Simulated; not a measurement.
# Structure search for BeTeS₄

The calculation used DFT PBE, scalar-relativistic, plane waves, PAW. Settings: cutoff 420 eV, Γ-centred meshes spaced at most about 0.3 Å⁻¹, and about 0.25 Å⁻¹ or finer for metals (2π included), Gaussian smearing. No spin polarisation.

Formation energies are uncorrected and refer to the elements' standard structures at the same level.

Temperature and zero-point effects are left out. Only the structures computed here compete, so a lower one can exist. The k mesh leaves some 4 meV/atom of noise in the energy of each metallic cell. No dispersion correction is applied, so the spacing and binding between layers, chains or molecules are poorly described (P2/c, P-1, I222), and this can change margins and order among such cells. These runs have no spin–orbit coupling, which can matter for Te. Kohn–Sham gaps at this level usually fall short of measured ones. The missing spin–orbit coupling can work the other way here. The reference forms of S and Te are held partly by dispersion forces, which this level lacks.

Invented guesses were relaxed alike, and ends that match in structure were merged. ΔE counts from the first row. Coordination counts S atoms around Be and Te (those within 1.25 times the shortest such distance or 1.15 times the sum of covalent radii, 1.27 where that leaves under three; a plus sign parts nearer from farther groups). The ends were matched against large subsets of the Crystallography Open Database and the Materials Project, so a missing match doesn't prove that a structure is unreported.

| # | reached from | type and space group | atoms | Å³/atom | coordination | ΔE (meV/atom) | gap on mesh (eV) | in databases |
| --- | --- | --- | --- | --- | --- | --- | --- | --- |
| 1 | a cell proposed by chemical analogy | P2/c (No. 13) | 12 | 29.7 | Be 4, Te 2 | 0 | 0.00 | no match |
| 2 | a cell proposed by chemical analogy | I-4 (No. 82) | 6 | 25.6 | Be 4, Te 4 | 129 | 1.14 | no match |
| 3 | random cell | P-1 (No. 2) | 6 | 24.1 | Be 4, Te 4 | 130 | 0.34 | no match |
| 4 | BPS4 type (I222) | I222 (No. 23) | 6 | 33.0 | Be 4, Te 4 | 158 | 1.34 | no match |
| 5 | CoNiAs4 type (P2/m) | P2/m (No. 10) | 6 | 20.3 | Be 2, Te 4+2 | 164 | 0.00 | no match |
| 6 | a cell proposed by chemical analogy | Cmcm (No. 63) | 12 | 21.8 | Be 4, Te 6 | 182 | 0.00 | no match |

The lowest: Space group P2/c (No. 13), monoclinic, a = 6.863 Å, b = 7.660 Å, c = 7.605 Å, β = 116.8°. Around Be lie 4 S at 2.09–2.10 Å; around Te lie 2 S at 2.35 Å; S on its first site has 1 Be at 2.09 Å and 1 Te at 2.35 Å; S on its second site has 1 S at 2.03 Å and 1 Be at 2.10 Å. Its energy over the elements is −0.17 eV/atom. A negative formation energy is needed for stability but isn't enough: competing phases decide. An observed structure of this formula, if there is one, may be missing.

```
CELL_PARAMETERS angstrom
6.86284 0.00000 0.00000
0.00000 7.66016 0.00000
-3.42948 0.00000 6.78762
ATOMIC_POSITIONS crystal
Be 0.50000 0.78390 0.75000
Be 0.50000 0.21610 0.25000
Te 0.00000 0.81907 0.75000
Te 0.00000 0.18093 0.25000
S 0.74614 0.61724 0.75872
S 0.25386 0.61724 0.74128
S 0.37477 0.92006 0.48241
S 0.62523 0.92006 0.01759
S 0.25386 0.38276 0.24128
S 0.74614 0.38276 0.25872
S 0.62523 0.07994 0.51759
S 0.37477 0.07994 0.98241
```

The second: Space group I-4 (No. 82), tetragonal, a = 5.864 Å, c = 8.938 Å. Be is surrounded by 4 S at 2.09 Å; around Te lie 4 S at 2.36 Å; around S lie 1 Be at 2.09 Å and 1 Te at 2.36 Å. Counting S atoms around Be and Te, the first has Be 4, Te 2 and the second has Be 4, Te 4. The first holds S–S pairs (shortest 2.03 Å); in the second the shortest S–S distance is 3.27 Å. Cells relaxed within their symmetry can be saddle points. Some types were kept out of the candidates beforehand, so the set may lack a known form.
